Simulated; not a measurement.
Level of theory: DFT PBE, scalar-relativistic, plane waves, PAW. Settings: cutoff 420 eV, Γ-centred meshes spaced at most about 0.3 Å⁻¹, and about 0.25 Å⁻¹ or finer for metals (2π included), Gaussian smearing. No spin polarisation.

Each guess is relaxed in cell and atoms at zero pressure, on a coarse mesh first where it starts far from rest and then on a converged one. The steps can't lower the symmetry of the start, but it can rise. Energies are static (0 K, no zero-point motion).

Two unrelaxed guesses for SbBr:

A.

```
CELL_PARAMETERS angstrom
4.27591 0.00000 0.00000
0.00000 4.27591 0.00000
0.00000 0.00000 4.27591
ATOMIC_POSITIONS crystal
Sb 0.50000 0.50000 0.50000
Br 0.00000 0.00000 0.00000
```

B.

```
CELL_PARAMETERS angstrom
0.00000 3.00661 3.00661
3.00661 0.00000 3.00661
3.00661 3.00661 0.00000
ATOMIC_POSITIONS crystal
Sb 0.00000 0.00000 0.00000
Br 0.50000 0.50000 0.50000
```

Question: Do they relax into the same structure? If not, which is lower?

Answer: No. A ends lower, by 75 meV/atom. A: Pm-3m at 39.1 Å³/atom → Pm-3m (caesium chloride type) at 27.0 Å³/atom; B: Fm-3m at 27.2 Å³/atom → Fm-3m (rock salt type) at 31.5 Å³/atom. Counting Br atoms around Sb (those within 1.25 times the shortest such distance or 1.15 times the sum of covalent radii, 1.27 where that leaves under three; the shortest distance is added where it exceeds 1.18 times the sum of covalent radii), the end of A has Sb 8 from 3.3 Å and the end of B has Sb 6 from 3.2 Å. End of A. Conventional cell: a = 3.781 Å. Around Sb lie 8 Br at 3.27 Å and 6 Sb at 3.78 Å; Br is surrounded by 8 Sb at 3.27 Å and 6 Br at 3.78 Å. End of B. Conventional cell: a = 6.318 Å. Sb is surrounded by 6 Br at 3.16 Å; around Br lie 6 Sb at 3.16 Å.

Ends held by symmetry can be saddle points. Neither end is the lowest form computed: that has space group P6/mmm (No. 191) and lies 0.40 eV/atom below the better end. Even the lowest of the cells shown lies +0.30 eV/atom against the elements. These runs have no spin–orbit coupling, which can matter for Sb. Some candidate types were left out of the draw beforehand, so a known form may be missing.
